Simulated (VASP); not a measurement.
Wanted: the native input for a VASP 6.6.1 run.

- Task: single point
- Functional: r2SCAN
- Dispersion: rVV10
- Potentials or basis: VASP PAW PBE potentials, release 64 (S, Mo_sv)
- Cutoff: 520 eV
- k mesh: 15 × 15 × 1
- Occupations: gaussian, width 0.04 eV
- Spin: no spin polarisation
- Dipole correction: yes
- Further INCAR settings: ALGO = Normal; EDIFF = 1e-07; NBANDS = 20

The system is MoS2, a slab with vacuum.

```
S Mo
1.0
     3.17229    0.00000    0.00000
    -1.58615    2.74729    0.00000
     0.00000    0.00000   30.31692
S Mo
2 1
Direct
  0.66667 0.33333 0.66346
  0.66667 0.33333 0.76685
  0.00000 0.00000 0.71556
```

The cell was built by a generator and needn't be a form met in nature.

The input as run:

POSCAR

```
MoS2
1.0
    3.1722934733      0.0000000000      0.0000000000
   -1.5861467366      2.7472867361      0.0000000000
    0.0000000000      0.0000000000     30.3169170444
S Mo
2 1
Direct
    0.6666666667      0.3333333333      0.6634616136
    0.6666666667      0.3333333333      0.7668523438
    0.0000000000      1.0000000000      0.7155613780
```

INCAR.step1

```
PREC = Accurate
ENCUT = 520
ISMEAR = 0
SIGMA = 0.04
LREAL = F
LASPH = T
NELM = 100
LDIPOL = T
IDIPOL = 3
DIPOL = 0.5 0.5 0.715
NBANDS = 20
GGA = PE
ALGO = Normal
EDIFF = 1E-4
LWAVE = T
LCHARG = F
```

INCAR.step2

```
PREC = Accurate
ENCUT = 520
EDIFF = 1E-7
ISMEAR = 0
SIGMA = 0.04
LREAL = F
LASPH = T
NELM = 100
ALGO = Normal
ISIF = 2
LWAVE = F
LCHARG = T
LDIPOL = T
IDIPOL = 3
DIPOL = 0.5 0.5 0.715
METAGGA = R2SCAN
LMIXTAU = T
LUSE_VDW = T
IVDW_NL = 2
BPARAM = 11.95
CPARAM = 0.0093
LELF = T
LVHAR = T
LVACPOTAV = T
NBANDS = 20
ISTART = 1
```

KPOINTS

```
Automatic mesh
0
Gamma
  15 15 1
```

Potentials or basis: VASP PAW PBE potentials, release 64 (S, Mo_sv).

Launch:

```sh
$ cat potpaw_PBE.64/S/POTCAR potpaw_PBE.64/Mo_sv/POTCAR > POTCAR
$ cp INCAR.step1 INCAR
$ mpirun -np 1 vasp_std > vasp.out
$ cp INCAR.step2 INCAR
$ mpirun -np 1 vasp_std > vasp.out
```

Results of the run:

```json
{
 "Largest force": "0.398 eV/Å",
 "Band gap on the k mesh": "1.84 eV, direct",
 "Ionisation potential of the upper face": "6.16 eV"
}
```

Caveat: the PAW data sets were made with another functional, which shifts forces and pressure a little.

Run time: 14 min on 1 thread of Intel(R) Xeon(R) Platinum 8488C (Sapphire Rapids), with other jobs on the host, peak memory 0.94 GiB.
